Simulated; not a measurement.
# Relaxing an invented Cd3O structure

All numbers below come from an electronic-structure code, DFT PBE, scalar-relativistic, plane waves, PAW. Cutoff 420 eV, Gaussian smearing, Γ-centred meshes. Cell and atoms relax first on a coarse mesh, the cell is then made exact in the group found at 0.06 to 0.08 Å, and last on a converged mesh; the steps can't lower the symmetry of their start. No spin polarisation.

This trial cell of Cd3O was written down by chemical analogy (P-3m1, No. 164). Its size is a guess.

```cif
data_structure
_symmetry_space_group_name_H-M 'P 1'
_symmetry_Int_Tables_number 1
_cell_length_a 3.2500
_cell_length_b 3.2500
_cell_length_c 16.8800
_cell_angle_alpha 90.000
_cell_angle_beta 90.000
_cell_angle_gamma 120.000
_cell_volume 154.41
loop_
_atom_site_label
_atom_site_type_symbol
_atom_site_fract_x
_atom_site_fract_y
_atom_site_fract_z
_atom_site_occupancy
Cd1 Cd 0.00000 0.00000 0.00000 1
Cd2 Cd 0.33333 0.66667 0.15400 1
Cd3 Cd 0.66667 0.33333 0.84600 1
Cd4 Cd 0.00000 0.00000 0.50000 1
Cd5 Cd 0.66667 0.33333 0.32700 1
Cd6 Cd 0.33333 0.66667 0.67300 1
O1 O 0.66667 0.33333 0.07700 1
O2 O 0.33333 0.66667 0.92300 1
```

Energies over the elements count from the elements' standard structures at the same level (O₂ as a molecule), with no fitted energy shifts.

Task: Describe the relaxed structure.

Result: The symmetry stays P-3m1 (No. 164). The volume per atom shrinks by 4.4 %, from 19.3 to 18.5 Å³. The shortest distance goes from 2.28 Å (Cd–O) to 2.39 Å (Cd–O). The ratio c/a of the conventional cell changes by a factor of 0.87. Conventional cell: a = 3.356 Å, c = 15.136 Å. Cd on a site of symmetry -3m is surrounded by 6 O at 2.39 Å and 12 Cd at 3.36–3.41 Å; Cd on a site of symmetry 3m is surrounded by 3 O at 2.40 Å, 3 Cd at 3.07 Å and 9 Cd at 3.36–3.41 Å; Cd on a second site of symmetry -3m is surrounded by 6 Cd at 3.07 Å and 6 Cd at 3.36 Å; Cd on a second site of symmetry 3m is surrounded by 6 Cd at 3.07 Å, 6 Cd at 3.36 Å and 1 O at 3.79 Å; O is surrounded by 6 Cd at 2.39–2.40 Å, 9 O at 3.36–3.39 Å and 1 Cd at 3.79 Å.

```yaml
crystal:
  lattice:
    - [3.35619, 0.00000, 0.00000]
    - [-1.67809, 2.90654, 0.00000]
    - [0.00000, 0.00000, 15.13645]
  atoms:
    - { symbol: Cd, position: [0.00000, 0.00000, 0.00000] }
    - { symbol: Cd, position: [0.33333, 0.66667, 0.18525] }
    - { symbol: Cd, position: [0.66667, 0.33333, 0.81475] }
    - { symbol: Cd, position: [0.00000, 0.00000, 0.50000] }
    - { symbol: Cd, position: [0.66667, 0.33333, 0.34258] }
    - { symbol: Cd, position: [0.33333, 0.66667, 0.65742] }
    - { symbol: O, position: [0.66667, 0.33333, 0.09195] }
    - { symbol: O, position: [0.33333, 0.66667, 0.90805] }
```

Task: How does it come out in energy, and is it a metal?

Result: The energy over the elements is −0.46 eV/atom. The gap on the 12×12×2 mesh of the 8-atom cell is 0 eV (a metal).

A negative formation energy is needed for stability but isn't enough: competing phases decide.

The last run used Gaussian smearing of 0.10 eV. A later test with randomly moved atoms came back to the same energy, though modes that don't fit the test's cell weren't probed.

Wall-clock times with 8 atoms in the input, where recorded: PBE single point (2 runs), 6.9 to 7 s each; PBE cell relaxation (2 runs), 23 to 47 s each. They ran on one thread of AMD EPYC 9R45 (Zen 5). Launch command: `dft run input.yaml --threads 1 --pin off --max-ram 2560MiB --backend cpu --events-out ev --progress --plain --runs-dir out`. This isn't a like-for-like benchmark. The hosts were shared, so the times are rough. The program was a development build.
